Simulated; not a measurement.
AlGaP$_{2}$ (R3m) at 2 levels of theory

One geometry, relaxed with PBE; plane waves with PAW potentials, scalar-relativistic. No spin polarisation. Gaps are the least over mesh and band path; pressure is positive in compression.

```cif
data_structure
_symmetry_space_group_name_H-M 'R3m:H'
_symmetry_Int_Tables_number 160
_cell_length_a 3.8943
_cell_length_b 3.8943
_cell_length_c 19.0781
_cell_angle_alpha 90.000
_cell_angle_beta 90.000
_cell_angle_gamma 120.000
_cell_volume 250.56
loop_
_atom_site_label
_atom_site_type_symbol
_atom_site_symmetry_multiplicity
_atom_site_Wyckoff_symbol
_atom_site_fract_x
_atom_site_fract_y
_atom_site_fract_z
_atom_site_occupancy
Al1 Al 3 a 0.33333 0.66667 0.16682 1
Ga1 Ga 3 a 0.66667 0.33333 0.33324 1
P1 P 3 a 0.33333 0.66667 0.04194 1
P2 P 3 a 0.66667 0.33333 0.20800 1
```

```tsv
level	cutoff (eV)	k mesh	gap (eV)	pressure (GPa)
PBE	420	12×12×12	1.62	0.0
```

What comes out on the same cell with r2SCAN?

```
 level  cutoff (eV)    k mesh  gap (eV)  pressure (GPa)
r2SCAN          500  12×12×12      1.92            -1.9
```

The structure comes from a generated guess; another structure or a mixture of phases may lie lower.

Wall-clock times with 4 atoms in the input, where recorded: PBE cell relaxation, 35 s; PBE single point, 99 s; r2SCAN single point, 2.5 min. They ran on one thread of Intel Xeon 6975P-C (Granite Rapids). This isn't a like-for-like benchmark. The hosts were shared with other jobs. The program was a development build.
